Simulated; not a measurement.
Computed with DFT PBE, scalar-relativistic, plane waves, PAW, and for the lanthanide a 4f-in-core norm-conserving potential. All cells share a 630 eV cutoff and Γ-centred k meshes spaced at most about 0.3 Å⁻¹ (about 0.25 or finer for metals, 2π included). No spin polarisation.

All energies are static (0 K, no zero-point motion).

Compare these two cells of Ca4Dy, each relaxed at this level.

A. Space group P4/mmm (No. 123), tetragonal, a = 4.711 Å, c = 9.192 Å. Around Ca on a site of symmetry mmm lie 4 Ca at 3.33 Å and 4 Ca at 3.71 Å; Ca on a site of symmetry 4mm is surrounded by 1 Ca at 3.47 Å, 4 Ca at 3.71 Å and 4 Dy at 3.76 Å; Dy has 8 Ca at 3.76 Å.

B. Space group Cmmm (No. 65), orthorhombic, a = 10.051 Å, b = 12.198 Å, c = 3.595 Å. Ca on a site of symmetry 2mm has 1 Dy at 3.26 Å, 3 Ca at 3.53–3.60 Å and 4 Ca at 3.96 Å; Ca on a site of symmetry m2m has 2 Dy at 3.53 Å, 2 Ca at 3.60 Å and 4 Ca at 3.96 Å; Dy is surrounded by 2 Ca at 3.26 Å, 4 Ca at 3.53 Å and 2 Dy at 3.60 Å.

Question: Which form is favoured at zero pressure, and by what margin per atom?

Answer: A is lower, by 22 meV/atom. A has space group P4/mmm (No. 123), 40.8 Å³/atom and no gap on its mesh; B has space group Cmmm (No. 65), 44.1 Å³/atom and no gap. Counting all near atoms (those within 1.25 times the shortest distance at each site; a plus sign parts nearer from farther groups; a slash parts the counts of unlike sites), A has Ca 4+4/9, Dy 8 and B has Ca 4+4, Dy 8. The denser one is the lower, and pressure would at first widen the difference. Even the lower one lies +0.38 eV/atom against the reference forms of the elements (uncorrected), so neither is stable at this level. Both come from invented guesses.

For metals, differences of a few meV/atom aren't resolved. Cells relaxed within their symmetry can be saddle points.

The lanthanide is trivalent by construction, without f bands, f moments or other valences.
